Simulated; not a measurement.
**Structures of ZnW₃: which is lowest?**

Plane-wave DFT with scalar-relativistic PAW potentials, cutoff 420 eV, Γ-centred meshes chosen by cell and gap, Gaussian smearing with energies taken to zero width. Every cell was relaxed (cell and atoms) in a run of its own, within the symmetry of its start. Functional: PBE.

Relaxed structures (starts from databases or built by putting these elements on another compound's sites):
A. Pm-3m, 4 atoms in the computed cell, a = 3.960 Å; sites (symmetry × multiplicity) Zn m-3m × 1, W 4/mm.m × 3; start: built
B. Fm-3m, 4 atoms in the computed cell, a = 6.307 Å; sites (symmetry × multiplicity) Zn m-3m × 4, W -43m × 8 + m-3m × 4; start: built
C. Pm-3n, 8 atoms in the computed cell, a = 4.985 Å; sites (symmetry × multiplicity) Zn m-3. × 2, W -4m.2 × 6; start: built

Problem. Rank them by energy. Could pressure change the order?

Solution.
| structure | group | E − E(lowest) (meV/atom) | V (Å³/atom) | gap on mesh (eV) |
| --- | --- | --- | --- | --- |
| C | Pm-3n | 0.0 | 15.49 | 0.00 |
| A | Pm-3m | 107 | 15.53 | 0.00 |
| B | Fm-3m | 204 | 15.68 | 0.00 |

C is lowest, 107 meV/atom under A. The two lowest differ in volume by under 3 %, too little for a first-order estimate of what pressure does to that pair (other pairs aren't weighed here); with rigid cells even 3 % in favour of the higher one would need about 37 GPa. Other structures may lie lower than all of these, and vibrations aren't counted.

Spin-orbit coupling is left out, which matters for the bands of heavy elements.

Time and hardware: 3 timed runs behind this (PBE cell relaxation; inputs of 4 to 8 atoms) took 37 to 81 s of wall time each, on one thread of Arm Neoverse V1. Launch command: `dft run input.yaml --threads 1 --pin off --max-ram 2560MiB --backend cpu --events-out ev --progress --plain --runs-dir out`. The hosts were shared with other jobs. The program was a development build.
